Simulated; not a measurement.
All numbers below come from DFT PBE, scalar-relativistic, plane waves, PAW. Settings: cutoff 420 eV, Γ-centred meshes spaced at most about 0.3 Å⁻¹, and about 0.25 Å⁻¹ or finer for metals (2π included), Gaussian smearing. No spin polarisation in the final relaxations.

Each of these unrelaxed guesses is relaxed in cell and atoms within its symmetry. A guess keeps its type if space group and coordination stay and the shape of the cell changes little (axis ratios within about 15 %, angles within 6°); the volume may change.

1. AlSiN

```
CELL_PARAMETERS angstrom
3.24119 0.00000 0.00000
0.00000 3.24119 0.00000
0.00000 0.00000 7.41266
ATOMIC_POSITIONS crystal
Al 0.00000 0.50000 0.87510
Al 0.50000 0.00000 0.12490
Si 0.50000 0.00000 0.67318
Si 0.00000 0.50000 0.32682
N 0.00000 0.00000 0.00000
N 0.50000 0.50000 0.00000
```

2. Ga2B3Sb5

```
CELL_PARAMETERS angstrom
-1.95311 1.95311 13.81059
1.95311 -1.95311 13.81059
1.95311 1.95311 -13.81059
ATOMIC_POSITIONS crystal
Ga 0.90000 0.90000 0.00000
Ga 0.10000 0.10000 0.00000
B 0.70000 0.70000 0.00000
B 0.30000 0.30000 0.00000
B 0.50000 0.50000 0.00000
Sb 0.25000 0.75000 0.50000
Sb 0.85000 0.35000 0.50000
Sb 0.45000 0.95000 0.50000
Sb 0.05000 0.55000 0.50000
Sb 0.65000 0.15000 0.50000
```

3. Mg2ZnTe3

```
CELL_PARAMETERS angstrom
6.37717 0.00000 0.00000
-3.18858 5.52279 0.00000
0.00000 0.00000 3.82218
ATOMIC_POSITIONS crystal
Mg 0.33333 0.66667 0.00000
Mg 0.66667 0.33333 0.00000
Zn 0.00000 0.00000 0.00000
Te 0.50000 0.00000 0.50000
Te 0.50000 0.50000 0.50000
Te 0.00000 0.50000 0.50000
```

4. KTiC2

```
CELL_PARAMETERS angstrom
2.75349 -1.58973 0.00000
2.75349 1.58973 0.00000
0.00000 0.00000 6.52295
ATOMIC_POSITIONS crystal
K 0.16667 0.16667 0.35386
Ti 0.00000 0.00000 0.82323
C 0.66667 0.66667 0.64647
C 0.33333 0.33333 0.00000
```

5. In3GaAs2

```
CELL_PARAMETERS angstrom
4.45695 0.00000 0.00000
0.00000 4.45695 0.00000
0.00000 0.00000 8.62295
ATOMIC_POSITIONS crystal
In 0.50000 0.50000 0.27383
In 0.50000 0.00000 0.34040
In 0.00000 0.50000 0.34040
Ga 0.00000 0.00000 0.29815
As 0.00000 0.00000 0.93498
As 0.50000 0.50000 0.70497
```

6. Ga5Sb3As2

```
CELL_PARAMETERS angstrom
-2.01317 2.01317 14.23525
2.01317 -2.01317 14.23525
2.01317 2.01317 -14.23525
ATOMIC_POSITIONS crystal
Ga 0.90000 0.90000 0.00000
Ga 0.50000 0.50000 0.00000
Ga 0.10000 0.10000 0.00000
Ga 0.70000 0.70000 0.00000
Ga 0.30000 0.30000 0.00000
Sb 0.65000 0.15000 0.50000
Sb 0.25000 0.75000 0.50000
Sb 0.85000 0.35000 0.50000
As 0.45000 0.95000 0.50000
As 0.05000 0.55000 0.50000
```

Problem. Which keep their type?

Solution. Guesses 2, 3 and 6 keep their type.

| guess | kept | start group | end group | V start (Å³/atom) | V end | b/a and c/a, end over start | nearest neighbours start | nearest neighbours end |
| --- | --- | --- | --- | --- | --- | --- | --- | --- |
| 1 | no | P4/nmm | P4/mmm | 13.0 | 17.7 | - | Al 4, N 4, Si 8 | Al 4, N 4, Si 4 |
| 2 | yes | I-4m2 | I-4m2 | 21.1 | 22.5 | 1.00, 1.03 | B 4, Ga 4, Sb 4 | B 4, Ga 4, Sb 4 |
| 3 | yes | P6/mmm | P6/mmm | 22.4 | 31.8 | 1.00, 0.96 | Mg 6, Te 4, Zn 20 | Mg 6, Te 4, Zn 20 |
| 4 | no | Cm | P4/mmm | 14.3 | 13.7 | - | C 4/5, K 3, Ti 6 | C 1, K 14, Ti 8 |
| 5 | no | P4mm | P4mm | 28.5 | 29.0 | 1.00, 1.05 | As 1/9, Ga 4, In 4 | As 1/5, Ga 1, In 5/8 |
| 6 | yes | I-4m2 | I-4m2 | 23.1 | 27.4 | 1.00, 1.00 | As 4, Ga 4, Sb 4 | As 4, Ga 4, Sb 4 |

Neighbours count within 15 % of an atom's shortest distance; end groups are read at 0.02 Å (0.05 Å in metals).

Weakly bound directions are ill-defined at this level, which has no dispersion term (AlSiN P4/mmm). These runs have no spin–orbit coupling, which can matter for Sb and Te. Zn atoms have no neighbour within bonding distance in Mg2ZnTe3 P6/mmm, so such a cell has in effect fallen apart. Cells relaxed within their symmetry can be saddle points.

In counts of neighbours, a slash parts the counts of unlike sites.

Time and hardware: 6 of the runs behind this (PBE cell relaxation; inputs of 3 to 10 atoms) needed 1.8 to 14 min of wall time each (median 5.1 min), on 1 to 4 threads of AMD EPYC (Zen 3) or Intel Xeon at 2.5 GHz (Skylake/Cascade Lake). Launch command of the longest: `dft run input.yaml --threads 4 --pin off --max-ram 8192MiB --backend cpu --events-out ev --progress --plain --runs-dir out`. The hosts were shared with other jobs. The program was a development build.
